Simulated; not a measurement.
## rocksalt-structured LuP

Method: r²SCAN, scalar-relativistic; no spin polarisation; PAW, 500 eV, 10×10×10 k-mesh, Gaussian smearing of 0.05 eV; PAW files: the program's generated set soft_2.

```
Lu P
1.0
     0.00000    2.76000    2.76000
     2.76000    0.00000    2.76000
     2.76000    2.76000    0.00000
Lu P
1 1
Direct
  0.50000 0.50000 0.50000
  0.00000 0.00000 0.00000
```

The cell was built from a prototype; rock salt is the usual structure of such lanthanide and actinide compounds.

The cell above was scaled in volume, its shape and atoms being fixed by the lattice's symmetry. Energies are counted from the cell above.

| V (Å³/atom) | ΔE (meV/atom) | P (GPa) |
| --- | --- | --- |
| 20.18 | 10.6 | 4.2 |
| 20.60 | 2.6 | 2.0 |
| 21.02 | 0.0 | 0.0 |
| 21.44 | 2.4 | -1.8 |
| 21.87 | 9.4 | -3.5 |
| 22.50 | ? | ? |

Task: Fill in the withheld row.

Result: ΔE (meV/atom): 27.4, P (GPa): -5.6.

Task: What do the points give for the equilibrium volume, the bulk modulus and its pressure derivative (third-order Birch–Murnaghan)?

Result: V0 = 21.02 Å³/atom, B0 = 95 GPa, B0′ = 3.8.

B0·V0 = 94.9 GPa × 21.02 Å³ = 12.45 eV/atom sets the scale: near the minimum ΔE ≈ ½ B0 V0 x², with x = V/V0 − 1, and a pressure of 0.9 GPa squeezes the volume by about 1 %. At the ends of the curve: x = −4.0 % predicts 9.9 meV/atom and the run gives 10.6; x = +7.0 % predicts 30.6 meV/atom and the run gives 27.4. The lopsidedness is anharmonic: atoms resist being pushed together more than being pulled apart.

Spin–orbit coupling, which matters for such heavy elements, is left out. The run is a metal.

Run times: 6 of the runs behind this (r2SCAN single point; inputs of 2 atoms) needed 2.5 to 13 s of wall time each (median 2.9 s), on 2 threads of Arm Neoverse V2. Launch command: `dft run input.yaml --threads 2 --pin off --max-ram 2662MiB --backend cpu --events-out ev --progress --plain --runs-dir out`. The hosts were shared, and the program was a development build.
